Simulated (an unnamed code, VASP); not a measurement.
## SiHC: VASP beside the unnamed code

```
Si H C
1.0
     3.51566    0.00000    0.00000
    -1.75783    3.04465    0.00000
     0.00000    0.00000    3.91047
Si H C
1 1 1
Direct
  0.33333 0.66667 0.50000
  0.66667 0.33333 0.50000
  0.00000 0.00000 0.00000
```

Change from the starting cell: species swapped into the SrAlGe type (P-6m2, No. 187).

Alike in both runs: task relaxation of cell and atoms; functional PBE; k mesh 6 × 6 × 4; occupations gaussian, width 0.1 eV; no spin polarisation.

```csv
,VASP,unnamed code
version,VASP 6.6.1,unnamed code
potentials or method,"VASP PAW PBE potentials, release 64 (Si, H, C)","scalar-relativistic, plane waves, PAW"
plane-wave cutoff (eV),600,420
valence electrons in the cell,9,9
```

```csv
,VASP,unnamed code,unnamed code less VASP
"gap on the k mesh at the Fermi level, each at its own relaxed structure (eV)",none,none,-
relaxed volume (Å³/atom),6.90,6.92,+0.019
relaxed cell length with the largest relative difference (Å),2.533,2.608,+0.0757
energy change over the relaxation (meV/atom),-997,-996,+1.4
```

A gap of «none» marks a metal or a gap that the smearing closes.

Caveats: the k mesh is coarse (spacing up to 0.40 Å⁻¹), so the values aren't converged; the volume moved by over 15 % (VASP).

How long it took:

|  | VASP | unnamed code |
| --- | --- | --- |
| wall time | not given | 18 s |
| run on | 1 core | 1 thread |
| processor | Intel Xeon Platinum 8488C (Sapphire Rapids) | Intel Xeon at 2.7 GHz |
| launch command | `mpirun -np 1 vasp_std > vasp.out` | `dft run input.yaml --threads 1 --pin off --max-ram 2560MiB --backend cpu --events-out ev --progress --plain --runs-dir out` |

Each time is that of a single run on a host shared with other jobs, which can slow it. The unnamed code's time covers its whole relaxation, of 12 steps. The unnamed code was a development build.
